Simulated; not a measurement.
# Levels of theory on ThN (zincblende start)

The compound was started in one structure type and brought to zero pressure at each level (plane-wave PAW code unnamed, Gaussian smearing of 0.05 eV, scalar-relativistic unless SOC, spin–orbit coupling, is named).

The structure was built from a prototype; whether the compound forms in it isn't claimed.

The cell at LDA (neighbours within 15 % of each site's shortest distance, so a longer bond may be listed from one end only): It takes space group F-43m (No. 216, cubic). The conventional cell has a = 5.461 Å, b = 5.461 Å, c = 5.461 Å, α = 90.00°, β = 90.00°, γ = 90.00°. Th (site symmetry -43m) has 4 N at 2.36 Å as nearest neighbours. N (site symmetry -43m) is surrounded by 4 Th at 2.36 Å.

```csv
level,cutoff (eV),k-mesh,final group,a (Å),V (Å³/atom),gap (eV),B0 (GPa),E_f (eV/atom)
LDA,420,10×10×10,F-43m,5.461,20.36,metal,127,-1.40
PBE,420,10×10×10,F-43m,5.555,21.43,metal,113,-1.18
r²SCAN‡,500,10×10×10,F-43m,5.556,21.44,metal,113,-1.36
```

Volumes against PBE: LDA −5.0 %, r²SCAN 0.0 %. LDA < PBE is the usual order of volumes: a stronger gradient correction lowers the energy of inhomogeneous, expanded densities and so lengthens the bonds (here 1.7 % in length from LDA to PBE, a third of the change in volume). Of these two, the larger cell is the softer: stretching the LDA crystal to the PBE volume along its own (Murnaghan) curve would take its modulus to B0 (V0/V)^B0′ = 127 × (20.36/21.43)^3.1 = 108 GPa, against 113 GPa found, so volume alone would soften it more than is found. The formation energy spans 0.22 eV/atom over the functionals (LDA lowest, PBE highest); the spread holds the functional's effect on the elements as well as on the compound.

‡ The elastic check found it unstable, so the cell may be held only by its symmetry; for metals the mesh of that check is too coarse to be sure. No mark: no distortion tried lowers the energy by 0.5 meV/atom or more (2 in metals), or none was tried. Spin–orbit coupling is left out, which matters for the heaviest elements here. All functionals run on datasets generated with PBE. E_f is the formation energy from the elements run alike, at 0 K, without zero-point energy or any correction for the binding of gas molecules; it is good to about 0.01 eV/atom as a calculation.

All runs used the PAW datasets of the set soft_2.

Wall-clock times with 2 atoms in the input, where recorded: LDA single point (5 runs), 1.5 to 7.1 s each on 4 threads of Arm Neoverse N1; PBE single point (8 runs), 1.9 to 24 s each on 2 threads (processor not recorded); r2SCAN single point (6 runs), 2.7 to 17 s each on 2 threads of Arm Neoverse V2. This isn't a like-for-like benchmark. Some hosts were shared, and the program was a development build.
